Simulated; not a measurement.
# CuO, blende type: one geometry, two states

Aim: solve CuO, blende type (a structure type of another compound, with these elements put in) from each of its saved states, at one geometry and mesh, and see which is lowest and how they differ.

Method: DFT, r2SCAN, plane waves, PAW.

## 1. The cell

It takes space group F-43m (No. 216, cubic). The conventional cell has a = 4.450 Å, b = 4.450 Å, c = 4.450 Å, α = 90.00°, β = 90.00°, γ = 90.00°. Cu (site symmetry -43m) is surrounded by 4 O at 1.93 Å. O (site symmetry -43m) has 4 Cu at 1.93 Å as nearest neighbours.

Coordinates:

```xyz
4
Lattice="2.2248 2.2248 0.0000 -2.2248 2.2248 0.0000 0.0000 0.0000 4.4495" Properties=species:S:1:pos:R:3 pbc="T T T"
Cu    0.0000    0.0000    0.0000
Cu    0.0000    2.2248    2.2248
O     1.1124    1.1124    1.1124
O    -1.1124    1.1124    3.3372
```

The states: A, no atom with a moment over 0.3 μB (collinear spin); B, Cu1 up, Cu2 up (collinear spin). Each run reads its own saved solution as saved_state.

## 2. State A: the run

input.yaml reads:

```yaml
crystal:
  lattice:
    - [2.22477248, 2.22477248, 0.0]
    - [-2.22477248, 2.22477248, 0.0]
    - [0.0, 0.0, 4.44954497]
  atoms:
    - { symbol: Cu, position: [0.0, 0.0, 0.0], spin: 1.0 }
    - { symbol: Cu, position: [0.5, 0.5, 0.5], spin: -1.0 }
    - { symbol: O, position: [0.5, 0.0, 0.25] }
    - { symbol: O, position: [0.0, 0.5, 0.75] }
kpoints:
  mp_grid: { grid: [7, 7, 5], shift: [0, 0, 0] }
magnetization:
  spin_polarized: true
scf:
  occupations: { method: gaussian, width: 0.0325 }
  lower_state_search: "off"
  max_iter: 200
hamiltonian:
  pseudopotentials: { kind: paw }
  xc: r2scan
basis:
  ecutwfc: 500
  fft_grid_basis: typed
output:
  forces: true
  stress: true
  eigenvalues: true
  bader: true
  populations: true
  elf: true
  write_potential: true
  volumetric_format: npy
  dos:
    e_range: [-12, 8]
    de: 0.05
    projected: { site_lists: { Cu: [Cu], O: [O] } }
checkpoint:
  read: saved_state
```

## 4. State B: the run

Changes to input.yaml since step 2:

```diff
@@ -7,3 +7,3 @@
     - { symbol: Cu, position: [0.0, 0.0, 0.0], spin: 1.0 }
-    - { symbol: Cu, position: [0.5, 0.5, 0.5], spin: -1.0 }
+    - { symbol: Cu, position: [0.5, 0.5, 0.5], spin: 1.0 }
     - { symbol: O, position: [0.5, 0.0, 0.25] }
@@ -12,2 +12,13 @@
   mp_grid: { grid: [7, 7, 5], shift: [0, 0, 0] }
+  band_path:
+    path:
+      - [0.0, 0.0, 0.0]
+      - [0.5, 0.5, 0.0]
+      - [0.625, 0.375, 0.25]
+      - [0.75, 0.0, 0.0]
+      - [0.0, 0.0, 0.0]
+      - [0.5, 0.0, 0.5]
+      - [0.75, 0.25, 0.0]
+      - [0.5, 0.5, 0.0]
+    npoints: 8
 magnetization:
```

(Steps that only read results are left out.)

Before running it: what results should come out? Wanted: for each run, free energy; largest site moment; size of the net moment; gap; pressure; largest force.

**Answer**, as computed:

```
state  free energy (meV/atom)  largest site moment (μB)  size of the net moment (μB/cell)  gap (eV)  pressure (GPa)  largest force (eV/Å)  SCF cycles
    A                    11.4                      0.09                              0.00     metal             1.6                  0.00          32
    B                     0.0                      0.53                              1.65     metal             2.9                  0.00          19
```

State B wins by 11.4 meV per atom over A. At the same volume their pressures differ by 1.3 GPa. Every run converged, so convergence alone does not show that a state is the lowest.

Limits of this run: a 3d oxide or halide that comes out metallic without a U or exact exchange, which may be an insulator in nature.

Run times: of two timed runs behind this (inputs of 4 atoms), the shorter needed 87 s of wall time and the longer 1.8 min, on one thread (processor not recorded). The program was a development build.
